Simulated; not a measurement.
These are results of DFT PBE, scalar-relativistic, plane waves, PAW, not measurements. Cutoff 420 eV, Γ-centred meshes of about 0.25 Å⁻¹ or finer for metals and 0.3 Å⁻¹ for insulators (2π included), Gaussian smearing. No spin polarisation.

All energies are static (0 K, no zero-point motion).

Compare these two cells of K2In2Ag3, each relaxed at this level.

A.

```yaml
crystal:
  lattice:
    - [5.61479, 0.00000, 0.00000]
    - [-2.80739, 4.86255, 0.00000]
    - [0.00000, 0.00000, 8.16941]
  atoms:
    - { symbol: K, position: [0.00000, 0.00000, 0.72003] }
    - { symbol: K, position: [0.00000, 0.00000, 0.19961] }
    - { symbol: In, position: [0.33333, 0.66667, 0.85476] }
    - { symbol: In, position: [0.66667, 0.33333, 0.85476] }
    - { symbol: Ag, position: [0.50000, 0.00000, 0.50611] }
    - { symbol: Ag, position: [0.00000, 0.50000, 0.50611] }
    - { symbol: Ag, position: [0.50000, 0.50000, 0.50611] }
```

B.

```yaml
crystal:
  lattice:
    - [2.49382, -9.87725, 0.00000]
    - [2.49382, 9.87725, 0.00000]
    - [0.00000, 0.00000, 4.76009]
  atoms:
    - { symbol: K, position: [0.08937, 0.91063, 0.00000] }
    - { symbol: K, position: [0.91063, 0.08937, 0.00000] }
    - { symbol: In, position: [0.64287, 0.35713, 0.50000] }
    - { symbol: In, position: [0.35713, 0.64287, 0.50000] }
    - { symbol: Ag, position: [0.78610, 0.21390, 0.50000] }
    - { symbol: Ag, position: [0.21390, 0.78610, 0.50000] }
    - { symbol: Ag, position: [0.50000, 0.50000, 0.50000] }
```

Question: Which is lower in energy, and by how much?

Answer: A is lower, by 40 meV/atom. A has space group P6mm (No. 183), 31.9 Å³/atom and no gap on its mesh; B has space group Cmmm (No. 65), 33.5 Å³/atom and no gap. Counting all near atoms (those within 1.25 times the shortest distance at each site; a plus sign parts nearer from farther groups; a slash parts the counts of unlike sites), A has K 12+1/14, In 9, Ag 4+4 and B has K 11, In 4, Ag 2/5+2. The denser one is the lower, and pressure would at first widen the difference. Even the lower one lies +0.04 eV/atom against the reference forms of the elements (uncorrected), so neither is stable at this level. In A, K on its first site has 6 Ag at 3.31 Å, 6 In at 3.42 Å, 1 K at 3.92 Å and 1 K at 4.25 Å; In is surrounded by 3 In at 3.24 Å, 3 Ag at 3.28 Å, 3 K at 3.42 Å and 3 K at 4.29 Å; Ag is surrounded by 4 Ag at 2.81 Å, 2 In at 3.28 Å, 2 K at 3.31 Å and 2 K at 3.76 Å; 1 more site not described. In B, K has 2 Ag at 3.42 Å, 1 K at 3.53 Å, 4 In at 3.61 Å and 4 Ag at 3.87 Å; In is surrounded by 4 Ag at 2.82–2.86 Å and 4 K at 3.61 Å; around Ag on a site of symmetry m2m lie 3 In at 2.83–2.86 Å, 2 Ag at 2.87 Å and 2 K at 3.42 Å; 1 more site not described. Both come from trial cells of a structure search, whose lowest cell (P6/mmm, 26.1 Å³/atom) lies 78 meV/atom below the lower of the two.

Cells relaxed within their symmetry can be saddle points. Some types were kept out of the candidates beforehand, so the set may lack a known form.

Cost: 3 of the runs behind this (PBE cell relaxation; inputs of 7 atoms) took 60 s to 12 min of wall time each, on one thread of Arm Neoverse V1. Launch command: `dft run input.yaml --threads 1 --pin off --max-ram 2560MiB --backend cpu --events-out ev --progress --plain --runs-dir out`. The hosts were shared, and the program was a development build.
